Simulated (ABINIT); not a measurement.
# TePd (F-43m) in ABINIT: single point with LDA

Aim: the single point of TePd with LDA.

All numbers are computed with ABINIT 10.8.3 (patched build); they aren't measurements. Logs are shortened: lines on timing, memory, paths and dates and some standing lists are left out, and cuts for length are marked. The log counts tension as positive stress, the text compression.

## Step 1: The structure

The structure is cubic, space group F-43m (No. 216). Conventional cell: a = 6.621 Å, b = 6.621 Å, c = 6.621 Å, α = 90.00°, β = 90.00°, γ = 90.00°. Around Pd (site symmetry -43m) lie 4 Te at 2.87 Å. Te (site symmetry -43m) is surrounded by 4 Pd at 2.87 Å.

Measurements of this composition are mostly on another form, of space group No. 194.

## Step 2: Single point, LDA

run.abi

```
pp_dirpath "./"
pseudos "Pd.upf, Te.upf"

acell 3*1.0
rprim
     0.0000000000     6.2561253429     6.2561253429
     6.2561253429     0.0000000000     6.2561253429
     6.2561253429     6.2561253429     0.0000000000
ntypat 2
znucl 46 52
natom 2
typat 1 2
xcart
     0.0000000000     0.0000000000     0.0000000000
     1.6552994800     1.6552994800     1.6552994800 Angstrom

ecut 1115.666836 eV

kptopt 1
ngkpt 5 5 5
nshiftk 1
shiftk 0.0 0.0 0.0

ixc 7

nband 21
occopt 3
tsmear 0.00183747

nstep 100
tolvrs 1.0e-10

iomode 3
prtwf 0
prtden 0
prteig 0
prtebands 0
enunit 1
```

Potentials or basis: PseudoDojo NC SR LDA v0.4.1 standard.

Launch:

```console
$ abinit run.abi > log 2>&1
```

run.abo:

```text
.Version 10.8.3 of ABINIT
 Symmetries : space group F-4 3 m (#216); Bravais cF (face-center cubic)
================================================================================
 Values of the parameters that define the memory need of the present run
     intxc =       0    ionmov =       0      iscf =       7    lmnmax =       6
     lnmax =       6     mgfft =      54  mpssoang =       3    mqgrid =    3001
     natom =       2  nloc_mem =       1    nspden =       1   nspinor =       1
    nsppol =       1      nsym =      24    n1xccc =    2501    ntypat =       2
    occopt =       3   xclevel =       1
       mpw =        6162          nfft =      157464          nkpt =          10
================================================================================
================================================================================

--------------------------------------------------------------------------------
------------- Echo of variables that govern the present computation ------------
--------------------------------------------------------------------------------
 -outvars: echo values of preprocessed input variables --------
            acell      1.0000000000E+00  1.0000000000E+00  1.0000000000E+00 Bohr
              amu      1.06420000E+02  1.27600000E+02
             ecut      4.10000000E+01 Hartree
           enunit           1
              ixc           7
         kptrlatt        5    0    0      0    5    0      0    0    5
          kptrlen      4.42374865E+01
            natom           2
            nband          21
            ngfft          54      54      54
             nkpt          10
            nstep         100
             nsym          24
           ntypat           2
           occopt           3
           prtden           0
        prtebands           0
           prteig           0
            prtwf           0
            rprim      0.0000000000E+00  6.2561253429E+00  6.2561253429E+00
                       6.2561253429E+00  0.0000000000E+00  6.2561253429E+00
                       6.2561253429E+00  6.2561253429E+00  0.0000000000E+00
          spgroup         216
           tolvrs      1.00000000E-10
           tsmear      1.83747000E-03 Hartree
            typat      1  2
           xangst      0.0000000000E+00  0.0000000000E+00  0.0000000000E+00
                       1.6552994789E+00  1.6552994789E+00  1.6552994789E+00
            xcart      0.0000000000E+00  0.0000000000E+00  0.0000000000E+00
                       3.1280626715E+00  3.1280626715E+00  3.1280626715E+00
             xred      0.0000000000E+00  0.0000000000E+00  0.0000000000E+00
                       2.5000000000E-01  2.5000000000E-01  2.5000000000E-01
            znucl       46.00000   52.00000

================================================================================

 chkinp: Checking input parameters for consistency.

[... 95 lines left out ...]
 Integrated electronic density in atomic spheres:
 ------------------------------------------------
 Atom  Sphere_radius  Integrated_density
    1        2.00000         15.23420195
    2        2.00000         11.88012323
================================================================================

 ----iterations are completed or convergence reached----

 Mean square residual over all n,k,spin=   37.784E-10; max=  78.484E-08
 reduced coordinates (array xred) for    2 atoms
       0.000000000000      0.000000000000      0.000000000000
       0.250000000000      0.250000000000      0.250000000000
 rms dE/dt=  0.0000E+00; max dE/dt=  0.0000E+00; dE/dt below (all hartree)
    1       0.000000000000      0.000000000000      0.000000000000
    2       0.000000000000      0.000000000000      0.000000000000

 cartesian coordinates (angstrom) at end:
    1      0.00000000000000     0.00000000000000     0.00000000000000
    2      1.65529947888472     1.65529947888472     1.65529947888472

 cartesian forces (hartree/bohr) at end:
    1     -0.00000000000000    -0.00000000000000    -0.00000000000000
    2     -0.00000000000000    -0.00000000000000    -0.00000000000000
 frms,max,avg= 0.0000000E+00 0.0000000E+00   0.000E+00  0.000E+00  0.000E+00 h/b

 cartesian forces (eV/Angstrom) at end:
    1     -0.00000000000000    -0.00000000000000    -0.00000000000000
    2     -0.00000000000000    -0.00000000000000    -0.00000000000000
 frms,max,avg= 0.0000000E+00 0.0000000E+00   0.000E+00  0.000E+00  0.000E+00 e/A
 length scales=  1.000000000000  1.000000000000  1.000000000000 bohr
              =  0.529177210544  0.529177210544  0.529177210544 angstroms
 Fermi (or HOMO) energy (eV) =   2.42345   Average Vxc (eV)=  -9.12403
 Eigenvalues (   eV  ) for nkpt=  10  k points:
 kpt#   1, nband= 21, wtk=  0.00800, kpt=  0.0000  0.0000  0.0000 (reduced coord)
 -81.08111  -46.89098  -46.89098  -46.89098  -34.18009  -34.18009  -34.18009  -34.17764
 -34.17764   -8.56534   -0.63694   -0.63694   -0.63694    0.66322    0.66322    3.75622
   3.75622    3.75622    4.21186    8.32325    8.32325
 prteigrs : prtvol=0 or 1, do not print more k-points.

--- !EnergyTerms
iteration_state     : {dtset: 1, }
comment             : Components of total free energy in Hartree
kinetic             :  1.02210696124685E+02
hartree             :  7.75987144330794E+01
xc                  : -4.46185427903338E+01
Ewald energy        : -1.24723169320140E+02
psp_core            :  4.33449058124392E+00
local_psp           : -2.26218711058549E+02
non_local_psp       : -2.81374572183845E+01
internal            : -2.39553979248399E+02
'-kT*entropy'       : -1.02866664741570E-03
total_energy        : -2.39555007915046E+02
total_energy_eV     : -6.51862384753535E+03
band_energy         : -2.92511416350090E+01
...

 Cartesian components of stress tensor (hartree/bohr^3)
  sigma(1 1)=  4.21609509E-04  sigma(3 2)=  0.00000000E+00
  sigma(2 2)=  4.21609509E-04  sigma(3 1)=  0.00000000E+00
  sigma(3 3)=  4.21609509E-04  sigma(2 1)=  0.00000000E+00

-Cartesian components of stress tensor (GPa)         [Pressure= -1.2404E+01 GPa]
- sigma(1 1)=  1.24041800E+01  sigma(3 2)=  0.00000000E+00
- sigma(2 2)=  1.24041800E+01  sigma(3 1)=  0.00000000E+00
- sigma(3 3)=  1.24041800E+01  sigma(2 1)=  0.00000000E+00

== END DATASET(S) ==============================================================
================================================================================

 -outvars: echo values of variables after computation  --------
            acell      1.0000000000E+00  1.0000000000E+00  1.0000000000E+00 Bohr
           etotal     -2.3955500792E+02
            fcart     -0.0000000000E+00 -0.0000000000E+00 -0.0000000000E+00
                      -0.0000000000E+00 -0.0000000000E+00 -0.0000000000E+00
            rprim      0.0000000000E+00  6.2561253429E+00  6.2561253429E+00
                       6.2561253429E+00  0.0000000000E+00  6.2561253429E+00
                       6.2561253429E+00  6.2561253429E+00  0.0000000000E+00
           strten      4.2160950922E-04  4.2160950922E-04  4.2160950922E-04
                       0.0000000000E+00  0.0000000000E+00  0.0000000000E+00
           xangst      0.0000000000E+00  0.0000000000E+00  0.0000000000E+00
                       1.6552994789E+00  1.6552994789E+00  1.6552994789E+00
             xred      0.0000000000E+00  0.0000000000E+00  0.0000000000E+00
                       2.5000000000E-01  2.5000000000E-01  2.5000000000E-01
 Calculation completed.
```

Run time: 65 s. Hardware: 1 thread of Arm Neoverse V1, shared host; peak memory 0.11 GiB.

Results:

- Free energy: -6518.6238 eV
- Pressure: -12.4 GPa
- Band gap on the k mesh: none (metal or under the smearing width)
- Valence electrons inside the program's atomic spheres: Pd 15.23; Te 11.88
